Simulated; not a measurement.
ZrS₂ (fluorite) under strain

Fluorite ZrS₂, relaxed with r2SCAN in a plane-wave code. It is cubic, Fm-3m (No. 225); conventional cell a = 6.257 Å, 20.41 Å³ an atom. Around Zr lie 8 S at 2.71 Å; around S lie 4 Zr at 2.71 Å.

The axes x, y and z are those of this cell:
```
Zr S
1.0
     0.00000    3.12836    3.12836
     3.12836    0.00000    3.12836
     3.12836    3.12836    0.00000
Zr S
1 2
Direct
  0.00000 0.00000 0.00000
  0.25000 0.25000 0.25000
  0.75000 0.75000 0.75000
```

Unstrained: With HSE06 the valence top lies at X and the conduction bottom at Γ, 0.586 eV higher; the smallest vertical gap, at X, is 0.641 eV. Meshes: HSE06 6×6×6. Strains are changes of length per length. After each strain the atoms were relaxed again with r2SCAN within the symmetry that the strain leaves, so tilts or polar shifts that break it weren't tested; points keep the names that they have in the unstrained zone. The cell comes from a prototype generator: it can be a known phase or a hypothetical one. Spin polarisation is off.

Changes of the least gap in eV (an overlap counts as a negative gap):

| strain | volume change (%) | space group | HSE06 |
| --- | --- | --- | --- |
| isotropic +1.0 % on every length | +3.0 | Fm-3m | +0.082 |
| uniaxial -2.5 % along z | -2.5 | I4/mmm | -0.389 |
| epitaxial -1.0 % in the plane normal to [111], free normal strain +2.01 % | 0.0 | R-3m | +0.004 |
| isotropic +2.0 % on every length | +6.1 | Fm-3m | +0.155 |
| epitaxial -3.0 % in the xy plane, free normal strain +1.39 % | -4.6 | I4/mmm | -0.533 |

Isotropic +1.0 % on every length. HSE06: the gap goes from 0.586 to 0.668 eV (+0.082 eV). For HSE06, dE_g/d ln V = 2.8 eV over this step.

Uniaxial -2.5 % along z, other directions held. HSE06: the gap goes from 0.586 to 0.197 eV (-0.389 eV).

Epitaxial -1.0 % in the plane normal to [111], free normal strain +2.01 %. HSE06: the gap goes from 0.586 to 0.590 eV (+0.004 eV).

Isotropic +2.0 % on every length. HSE06: the gap goes from 0.586 to 0.741 eV (+0.155 eV). For HSE06, dE_g/d ln V = 2.6 eV over this step.

Epitaxial -3.0 % in the xy plane, free normal strain +1.39 %. HSE06: the gap goes from 0.586 to 0.053 eV (-0.533 eV); so small a gap is at the limit of these settings.

The meshes of the hybrids are coarse, so their gaps aren't converged to the digits shown.

Cost: 6 timed runs behind this (HSE06 single point; inputs of 3 atoms) needed 4.1 to 5.3 min of wall time each (median 5 min), on 2 threads (processor not recorded). Launch command: `dft run input.yaml --threads 2 --pin off --max-ram 2211MiB --backend cpu --events-out ev --progress --plain --runs-dir out`. The program was a development build.
